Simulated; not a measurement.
The system is MgSe.

```
Mg Se
1.0
     3.05410    0.00000    0.00000
     0.00000    3.11211    0.00000
     0.00000    0.00000    4.87711
Mg Se
1 1
Cartesian
  0.0000 0.0000 0.0000
  0.0000 1.5561 2.4386
```

The cell was built by a generator and needn't be a form met in nature.

- Program: an electronic-structure code
- Task: relaxation of cell and atoms
- Functional: RPBE
- Dispersion: D3(BJ)
- Potentials or basis: built-in PAW
- Cutoff: 420 eV (not typed: the program's choice for these potentials)
- k mesh: 9 × 9 × 6
- Occupations: fermi-dirac, width 0.05 eV
- Spin: no spin polarisation

At the start: volume 23.18 Å³/atom.

**Question.** Where does the relaxation end?

**Answer.** It ends after 23 steps and the volume is 23.95 Å³/atom (+3.3 %); space group P4/mmm (No. 123, to 0.05 Å).

The path:
```csv
step,energy change (eV),largest force (eV/Å),volume (Å³)
1,0.0000,0.0000,46.36
2,-0.3384,0.0000,41.90
3,-0.5282,0.0000,38.46
4,-0.7074,0.0000,36.27
5,-0.9122,0.0000,35.61
6,-1.0435,0.0000,35.68
7,-1.1254,0.0000,36.51
8,-1.1500,0.0000,38.05
9,-1.1585,0.0000,37.78
10,-1.1721,0.0000,38.82
11,-1.1736,0.0000,39.20
12,-1.1744,0.0000,39.51
13,-1.1786,0.0000,40.74
14,-1.1964,0.0000,42.41
15,-1.2170,0.0000,43.97
16,-1.2232,0.0000,46.38
17,-1.2236,0.0000,45.98
18,-1.2236,0.0000,45.92
19,-1.2309,0.0000,45.92
20,-1.2340,0.0000,47.11
21,-1.2345,0.0000,48.09
22,-1.2346,0.0000,47.91
23,-1.2347,0.0000,47.91
```

Final structure:
```cif
data_structure
_symmetry_space_group_name_H-M 'P 1'
_symmetry_Int_Tables_number 1
_cell_length_a 3.8069
_cell_length_b 3.5473
_cell_length_c 3.5476
_cell_angle_alpha 90.000
_cell_angle_beta 90.000
_cell_angle_gamma 90.000
_cell_volume 47.91
loop_
_atom_site_label
_atom_site_type_symbol
_atom_site_fract_x
_atom_site_fract_y
_atom_site_fract_z
_atom_site_occupancy
Mg1 Mg 0.00000 0.00000 0.00000 1
Se1 Se 0.00000 0.50000 0.50000 1
```

Caveat: the plane-wave basis is chosen anew once the cell has moved, so the energies of steps on either side of that aren't comparable; the PAW data sets come from PBE, with cores solved anew for the run's functional, which leaves a small shift of forces and pressure.

The RPBE+D3(BJ) cell relaxation behind this (2 atoms in its input) needed 50 s of wall time on 2 threads of Arm Neoverse V2, with a peak memory of 0.37 GiB. Command: `dft run input.yaml --threads 2 --pin off --max-ram 5632MiB --backend cpu --events-out ev --progress --plain --runs-dir out`. The host was shared with other jobs. The program was a development build.
